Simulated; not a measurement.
All numbers below come from DFT PBE, scalar-relativistic, plane waves, PAW. All cells share a 420 eV cutoff and Γ-centred k meshes spaced at most about 0.3 Å⁻¹ (about 0.25 or finer for metals, 2π included). Spin is collinear in cells that carry moments; the others ran without spin or lost their moments.

Temperature and zero-point effects are left out.

Question: Which of these relaxed structures of VMo2Se6 is the lowest in energy?
A.
(parallel moments up to 0.9 μB)
```xyz
9
Lattice="3.3266 0.0000 0.0000 -1.6633 2.8809 0.0000 0.0000 0.0000 29.0027" Properties=species:S:1:pos:R:3 pbc="T T T"
V     1.6633    0.9603    0.0000
Mo    0.0000    1.9206   21.6390
Mo    0.0000    1.9206    7.3637
Se    0.0000    1.9206    1.6020
Se    1.6633    0.9603   23.3055
Se    1.6633    0.9603    9.0302
Se    0.0000    1.9206   27.4007
Se    1.6633    0.9603   19.9725
Se    1.6633    0.9603    5.6972
```

B.
(no moments)
```xyz
9
Lattice="3.3062 0.0000 0.0000 -1.6531 2.8632 0.0000 0.0000 0.0000 21.4424" Properties=species:S:1:pos:R:3 pbc="T T T"
V     0.0000    0.0000   10.7212
Mo    0.0000    0.0000   17.8413
Mo    0.0000    0.0000    3.6011
Se    0.0000    1.9088   19.5509
Se    0.0000    1.9088    5.3102
Se    0.0000    1.9088   12.3084
Se    1.6531    0.9544    1.8915
Se    1.6531    0.9544    9.1340
Se    1.6531    0.9544   16.1322
```

C.
(no moments)
```xyz
9
Lattice="5.7344 0.0000 0.0000 -2.8672 4.9661 0.0000 0.0000 0.0000 7.4314" Properties=species:S:1:pos:R:3 pbc="T T T"
V     0.0000    0.0000    0.0000
Mo    2.8672    1.6554    0.0000
Mo    0.0000    3.3108    0.0000
Se    1.9366    3.3543    1.6621
Se    1.8612    0.0000    1.6621
Se   -0.9306    1.6118    1.6621
Se   -1.9366    3.3543    5.7693
Se    3.8732    0.0000    5.7693
Se    0.9306    1.6118    5.7693
```

Answer: A. The next of these, C, lies 151 meV/atom higher. Forms: A P-6m2; C P-31m; B P-3m1. Counting Se atoms around Mo and V (those within 1.25 times the shortest such distance or 1.15 times the sum of covalent radii, 1.27 where that leaves under three): A has V 6, Mo 6; C has V 6, Mo 6; B has V 6, Mo 6. All come from invented guesses. Shaken at random and relaxed again, B came back.

For metals, differences of a few meV/atom aren't resolved. Weakly bound directions are ill-defined at this level, which has no dispersion term (P-6m2, P-31m, P-3m1), and this can change margins and order among such cells. In P-31m, P-3m1 an odd number of electrons in the primitive cell allows no gap without spin; a larger cell or a magnetic state could open one. No Hubbard U is applied to the 3d shell of V. The magnetic state reached may not be the lowest. Cells without such a test can be saddle points. Some types were kept out of the candidates beforehand, so the set may lack a known form.
